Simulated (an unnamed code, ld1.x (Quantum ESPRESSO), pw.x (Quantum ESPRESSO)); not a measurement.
# Equation-of-state test of one ultrasoft potential (carbon)

C (Z = 6), ultrasoft, made with ld1.x (Quantum ESPRESSO) 7.5 (LDA (PW92), scalar-relativistic). Core [He], reference 2s2 2p1.5 (charge +0.5). Waves: 2s (bound): rcut 1.10, rcutus 1.45 bohr; 2s channel at 1.2 Ry: rcut 1.10, rcutus 1.45 bohr; 2p (bound): rcut 2.50, rcutus 3.25 bohr; 2p channel at 2.4 Ry: rcut 2.50, rcutus 3.25 bohr; 3d channel at 0.3 Ry: rcut 2.60, rcutus 3.20 bohr. Local part: all-electron potential smoothed inside 1.50 bohr (lloc = -1). Core correction: none. Augmentation charge: PSQ, radius 1.05 bohr.

Atomic tests: cutoffs needed: 10 Ry and 18 Ry (the cutoffs (Ry, on a coarse ladder) from which the occupation-weighted sum of valence levels, in a spherical-Bessel basis at the reference potential, stays within 10 and 1 mRy of its value at 400 Ry); ghost test: no extra level below or beside the all-electron valence levels (s, p, d, f tested) (spherical-Bessel basis up to 400 Ry, 20 bohr box); configuration tests: 1 of 9 tests not solved or not reliable.

Crystal test: bcc C in pw.x 7.5, no spin, 18³ k-points, Fermi–Dirac smearing 0.01 Ry, cutoffs 40/520 Ry. The lattice is a test structure that the element need not adopt, and mesh and smearing are coarse.

pw.x input:

```
&control
  calculation='scf', prefix='x', pseudo_dir='./', outdir='./tmp', tstress=.true., disk_io='low'
/
&system
  ibrav=0, nat=1, ntyp=1, ecutwfc=40, ecutrho=520, nbnd=9,
  occupations='smearing', smearing='fd', degauss=0.01
/
&electrons
  conv_thr=1e-09, mixing_beta=0.4, electron_maxstep=70
/
ATOMIC_SPECIES
C 1.0 C.UPF
CELL_PARAMETERS angstrom
  -1.15692109 1.15692109 1.15692109
  1.15692109 -1.15692109 1.15692109
  1.15692109 1.15692109 -1.15692109
ATOMIC_POSITIONS crystal
C 0.0000 0.0000 0.0000
K_POINTS automatic
18 18 18 0 0 0
```

```bash
pw.x < C.scf.in > C.scf.out
```

Task: How does the run end?

Result: Failed: no self-consistency to 1e-9 Ry within 70 iterations. The largest radius (3.25 bohr) exceeds half the bond length (1.89 bohr), so the spheres overlap, which is one possible source of error among others. Atomic configuration tests: 1 of 9 tests not solved or not reliable. The log shows:

```
     Exchange-correlation= PW
     number of k points=   195  Fermi-Dirac smearing, width (Ry)=  0.0100
     iteration #  1     ecut=    40.00 Ry     beta= 0.40
     total energy              =     -10.99253232 Ry
     estimated scf accuracy    <       0.01782743 Ry
     iteration #  2     ecut=    40.00 Ry     beta= 0.40
     total energy              =     -10.91342839 Ry
     estimated scf accuracy    <       0.46972879 Ry
     iteration #  3     ecut=    40.00 Ry     beta= 0.40
     c_bands:  1 eigenvalues not converged
     c_bands:  1 eigenvalues not converged
     c_bands:  2 eigenvalues not converged
     c_bands:  1 eigenvalues not converged
     [... 2 repeated lines left out ...]
     total energy              =     -10.96833917 Ry
     estimated scf accuracy    <       0.01625304 Ry
     iteration #  4     ecut=    40.00 Ry     beta= 0.40
     [... 1 repeated lines left out ...]
     negative rho (up, down):  9.329E-04 0.000E+00
     total energy              =     -10.95899665 Ry
     estimated scf accuracy    <       0.00880776 Ry
     [... 62 iterations left out ...]
     iteration # 67     ecut=    40.00 Ry     beta= 0.40
     negative rho (up, down):  1.156E-01 0.000E+00
     total energy              =     -11.14484708 Ry
     estimated scf accuracy    <       0.00785497 Ry
     iteration # 68     ecut=    40.00 Ry     beta= 0.40
     negative rho (up, down):  1.164E-01 0.000E+00
     total energy              =     -11.14740730 Ry
     estimated scf accuracy    <       0.04952088 Ry
     iteration # 69     ecut=    40.00 Ry     beta= 0.40
     negative rho (up, down):  1.177E-01 0.000E+00
     total energy              =     -11.14658858 Ry
     estimated scf accuracy    <       0.03064975 Ry
     iteration # 70     ecut=    40.00 Ry     beta= 0.40
     negative rho (up, down):  1.177E-01 0.000E+00
     total energy              =     -11.14677041 Ry
     estimated scf accuracy    <       0.00948099 Ry
     convergence NOT achieved after  70 iterations: stopping
```
